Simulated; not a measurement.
An ordered 4-atom cell of Ca2TeS on the rocksalt lattice (P4/mmm), relaxed with r2SCAN. Space group P4/mmm (No. 123), tetragonal; a = 4.297 Å, c = 6.077 Å in the conventional setting, 28.06 Å³ an atom. S has 6 Ca at 3.04 Å; Ca has 2 S at 3.04 Å and 4 Te at 3.04 Å; Te has 6 Ca at 3.04 Å; Ca has 2 Te at 3.04 Å and 4 S at 3.04 Å.

The axes x, y and z are those of this cell:
```
CELL_PARAMETERS angstrom
4.29734 0.00000 0.00000
0.00000 4.29734 0.00000
0.00000 0.00000 6.07693
ATOMIC_POSITIONS crystal
S 0.00000 0.00000 0.00000
Ca 0.00000 0.00000 0.50000
Te 0.50000 0.50000 0.50000
Ca 0.50000 0.50000 0.00000
```

Unstrained: PBE gives a direct gap of 1.781 eV at Γ. r2SCAN gives a direct gap of 2.200 eV at Γ. HSE06 gives a direct gap of 2.657 eV at Γ. Meshes: PBE 6×6×4, r2SCAN 6×6×4, HSE06 4×4×4. Strains are changes of length per length. After each strain the atoms were relaxed again with r2SCAN within the symmetry that the strain leaves, so tilts or polar shifts that break it weren't tested; points keep the names that they have in the unstrained zone. Spin-unpolarised throughout. Whether this structure exists isn't addressed.

(1) Estimate what isotropic +4.41 % on every length does to the gap.

(2) Estimate what uniaxial -4.71 % along x, other directions held does to the gap.

Results:

(1) PBE: the gap goes from 1.781 to 2.054 eV (+0.273 eV); with r2SCAN the top three valence levels at Γ, grouped 2+1 from the top over 78 meV, become 2+1 over 32 meV. r2SCAN: the gap goes from 2.200 to 2.478 eV (+0.278 eV). HSE06: the gap goes from 2.657 to 2.964 eV (+0.307 eV). The r2SCAN energy rises by 63.8 meV an atom.

(2) PBE: the gap goes from 1.781 to 1.441 eV (-0.340 eV); with r2SCAN the top three valence levels at Γ, grouped 2+1 from the top over 78 meV, become 1+1+1 over 356 meV. r2SCAN: the gap goes from 2.200 to 1.846 eV (-0.354 eV). HSE06: the gap goes from 2.657 to 2.289 eV (-0.368 eV). The r2SCAN energy rises by 19.0 meV an atom.

Spin-orbit coupling is left out, which matters wherever the heavy atoms make up the band edges.

The meshes of the hybrids are coarse, so their gaps aren't converged to the digits shown.

The splittings at Γ are without spin-orbit coupling, which regroups them where it is of like size or larger.

Wall times with 4 atoms in the input: PBE single point (2 runs), 3.3 to 4.5 s each on 4 threads; r2SCAN single point (3 runs), 8.8 to 12 s each on 2 to 4 threads; PBE band structure, 12 s on 2 threads; PBE relaxation, 15 s on 2 threads; r2SCAN relaxation, 33 s on 2 threads; HSE06 single point (3 runs), 91 s to 3.3 min each on 2 to 4 threads. They ran on AMD EPYC 7R43 (Zen 3) or Arm Neoverse N1. Launch command of the longest: `dft run input.yaml --threads 2 --pin off --max-ram 2211MiB --backend cpu --events-out ev --progress --plain --runs-dir out`. Each time covers all that its run computed. The hosts were shared, so the times are rough. The program was a development build.
